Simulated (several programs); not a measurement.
# Cu2S (antifluorite): methods side by side

Cu2S built on the antifluorite prototype, relaxed with r2SCAN in the unnamed code, was computed with several methods. It is cubic, Fm-3m (No. 225); a = 5.529 Å in the conventional setting, 14.09 Å³ an atom. S is surrounded by 8 Cu at 2.39 Å; Cu is surrounded by 4 S at 2.39 Å. The structure was generated, not taken from experiment, and needn't be the ground state; spin polarisation is off.

```
S Cu
1.0
     0.00000    2.76458    2.76458
     2.76458    0.00000    2.76458
     2.76458    2.76458    0.00000
S Cu
1 2
Direct
  0.00000 0.00000 0.00000
  0.25000 0.25000 0.25000
  0.75000 0.75000 0.75000
```

Gaps and times are for a single point on this cell; volume and bulk modulus come from each method's own relaxation or energy curve at fixed shape. Times are rough, from shared hosts (Arm Neoverse V1), and each method has its own mesh and cell size. A star marks a curve whose lowest point is an end point. GFN1-xTB (tblite), GFN2-xTB (tblite) treat a cluster of cells at its zone centre, which samples few k points: where these miss a band edge, the gap comes out too large for that reason alone. Gaps from k meshes are read at a limited set of points (mesh, symmetry points, PBE's band edges), so each method's own least gap may be somewhat smaller. xTB and the PM methods were fitted mostly to molecules, and can miss a solid's gap by electronvolts. Minimal bases can be far off for gaps. Times of the plane-wave rungs are withheld (a dash), since they come from other jobs, hosts and meshes; the meshes of hybrids and Hartree-Fock don't converge their gaps to the digits shown. d marks a direct gap, i an indirect one (no mark: not told apart), a dash a value that wasn't computed or didn't pass its checks.

| method | kind | gap (eV) | own volume (Å³/atom) | bulk modulus (GPa) | atoms computed | processor time |
| --- | --- | --- | --- | --- | --- | --- |
| PBEsol | semilocal | – | 13.65 | – | 3 | – |
| light PBE (260 eV, its own mesh) | light plane-wave | 0 | – | – | 3 | 1.1 s |
| PBE | semilocal | 0 | 14.46 | 97 | 3 | – |
| LDA | semilocal | 0 | 13.19 | – | 3 | – |
| PBE/single zeta (GPAW) | small basis | overlap 0.41 | – | – | 3 | – |
| r2SCAN | semilocal | 0 | 14.09 | 108 | 3 | – |
| GFN1-xTB (tblite) | tight binding | 0 | 15.61* | – | cluster | – |
| GFN2-xTB (tblite) | tight binding | 0 | 14.07 | 71 | cluster | – |
| PBE/SZV (CP2K) | small basis | 0 | 15.76* | – | 3 | – |
| PBE/DZVP (CP2K) | small basis | 0 | 14.68 | 90 | 3 | – |
| PBE0 | hybrid | 0.99 d | – | – | 3 | – |
| HSE06 | hybrid | 0.35 d | 14.53 | – | 3 | – |

HSE06 is only a yardstick of convenience, and nearness to it can be luck.

Volumes against r2SCAN's: PBEsol -3.1 %, PBE +2.6 %, LDA -6.4 %, GFN2-xTB (tblite) -0.1 %, PBE/DZVP (CP2K) +4.2 %, HSE06 +3.1 %.

Runs without a result: PM7 (MOPAC) (single point).

With PBE and r2SCAN the bands overlap or touch, or nearly. Semilocal functionals can close a real gap, so this doesn't show a metal; small gaps of other methods may in turn close between the points read or with spin-orbit coupling, and the solid may be a semimetal.
